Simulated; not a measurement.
input.yaml

```yaml
crystal:
  lattice:
    - [-1.715950796, 1.4130351362, 1.2584009658]
    - [1.4130351362, -1.715950796, 1.2584009658]
    - [3.2110623615, 3.2110623615, -1.8131915515]
  atoms:
    - { symbol: Cu, position: [0.9586026563, 0.0413973437, 0.0] }
    - { symbol: Cu, position: [0.7913973437, 0.2086026563, 0.5] }
hamiltonian:
  xc: pbesol
  pseudopotentials:
    kind: paw
    paw:
      Cu: "pseudopotentials/Cu.paw"
basis:
  ecutwfc: 420
  fft_grid_basis: typed
kpoints:
  mp_grid: { grid: [18, 18, 9], shift: [0, 0, 0] }
magnetization:
  spin_polarized: false
scf:
  occupations: { method: fermi_dirac, width: 0.1 }
  lower_state_search: "off"
output:
  stress: true
```

Terminal output

```
Warning: the record states the generating functional pbe (its physics header spells it `PBE`), which answers neither for hamiltonian.xc's functional nor for the pbesol family's — results may be inconsistent (PPs are generated against a specific XC)
Engine: dft, x86_64-unknown-linux-gnu
Pseudopotentials: kind: paw
Pseudopotential: Cu, paw, valence charge 19, recommended cutoff 420 eV (normal) 
Functional definition: PBEsol
  exchange = pbesol_x
  correlation = pbesol_c
Crystal: 2 atoms, lattice volume = 23.569 Å³
Basis set: ecut = 420 eV, 463 PW (Γ)
Bands: 23, of which v1, the nominal top of the filled ones, is band 19 counted from 1 (18 counted from 0)
Symmetry: 4 space group operations
Space group: C2/c (ITA 15), of the structure as read, at distance tolerance 2.9e-5 Å
k-points: 775 of 2916
Non-local potential: Cu, projectors of the file, l = 0: 3, l = 1: 2, l = 2: 3, l = 3: 1
PAW form: soft (Blöchl's): semilocal exchange-correlation on the pseudo side does not see the compensation charge
PAW frozen core: Cu, regenerated for the run's functional, and the local potential with it (the file was generated under x = pbe(κ = 0.804, μ = 0.2195149727645171), c = pbe(β = 0.06672455060314922))
PAW one-centre angular grid: Cu, 590 points (default); XC on 64 Gauss nodes
Initial density: superposition of atomic densities (neutral atoms: chi_scale 0, normalization atom), corrected by the library's trained network
Initial wavefunctions: pseudopotential atomic-orbital guess
Functional: x = pbesol(κ = 0.804, μ = 0.12345679012345678), c = pbesol(β = 0.046)
SCF iter   1: F=—  HF=-13177.532274 eV  |F-HF|=—  |Δ(HF+E_count)|=         —  Δρ=2.20e-2  dr2=5.96e-2  ethr=1.77e-3  ⟨swp⟩=4.7  Hψ=64815  notcnv=0
SCF iter   2: F=—  HF=-13177.519903 eV  |F-HF|=—  |Δ(HF+E_count)|=   1.24e-2  Δρ=5.49e-3  dr2=4.14e-3  ethr=1.57e-4  ⟨swp⟩=2.5  Hψ=33203  notcnv=0  defer=13
SCF iter   3: F=—  HF=-13177.519108 eV  |F-HF|=—  |Δ(HF+E_count)|=   7.95e-4  Δρ=1.42e-3  dr2=2.75e-4  ethr=1.09e-5  ⟨swp⟩=1.0  Hψ=17836  notcnv=0  defer=13
SCF iter   4: F=—  HF=-13177.519015 eV  |F-HF|=—  |Δ(HF+E_count)|=   9.21e-5  Δρ=8.09e-5  dr2=5.40e-7  ethr=7.22e-7  ⟨swp⟩=2.4  Hψ=25713  notcnv=0  defer=13
SCF iter   5: F=—  HF=-13177.519017 eV  |F-HF|=—  |Δ(HF+E_count)|=   1.14e-6  Δρ=8.75e-6  dr2=3.86e-9  ethr=1.42e-9  ⟨swp⟩=2.0  Hψ=26917  notcnv=0  defer=13
SCF iter   6: F=-13177.519017 eV  HF=-13177.519017 eV  |F-HF|=1.46e-11  |Δ(HF+E_count)|=   9.64e-9  Δρ=6.10e-7  dr2=3.23e-11  ethr=1.01e-11  ⟨swp⟩=1.8  Hψ=56688  notcnv=0
SCF 1 converged in 6 iterations: F = -13177.519017 eV  dr2 = 3.23e-11
SCF converged after 6 iterations
Free energy (F): -13177.519017 eV
Harris-Foulkes:  -13177.519017 eV  (|F-HF|=1.46e-11)
Internal energy: -13177.494938 eV  (E = F + TS)
E sigma→0 (E₀):  -13177.506977 eV
Entropy (-TS):   -0.024079 eV (-12.039 meV/atom)
Fermi energy:    16.592305 eV
--- Per-component energies (eV) ---
  E_band       = -720.749973
  E_kinetic    = 600.164351
  E_local      = -8091.511286  (includes V_loc(G=0)·N_el)
  E_nonlocal   = 783.052690
  E_hartree    = 3558.527428
  E_xc         = -178.005696
  E_vxc        = -230.716204  (∫ρ·V_xc dr)
  E_paw        = -3252.628710  (= ΣΔE_a)
  E_vpaw       = -898.795471  (= ΣTr[D̂ρ^β])
  E_aug_tail   = 0.000431  (compensation charges beyond the density's cutoff)
  E_ewald      = -6597.506552
  E_core_change = 0.412404  (= ΣΔE_core)
  E_smearing   = -0.024079  (= −TS)
  E_closure    = -0.000000  (closes the sum)
  Σ components = -13177.519017   (vs F -13177.519017, Δ=0.00e0)
--- Stress (GPa, compression-positive) ---
       -5.868531       0.256089       0.044873
        0.256089      -5.868531       0.044873
        0.044873       0.044873      -6.165990
  P = ⅓ Tr σ = -5.9677 GPa (-59.677 kbar)
```

Launched by

```sh
dft run input.yaml --threads 2 --pin off --max-ram 5120MiB --backend cpu --events-out ev --progress --plain --runs-dir out
```

On 2 threads of AMD EPYC 9R45 96-Core Processor (Zen 5) (shared host) this took about 4.2 s of wall time and 8 s of CPU time.
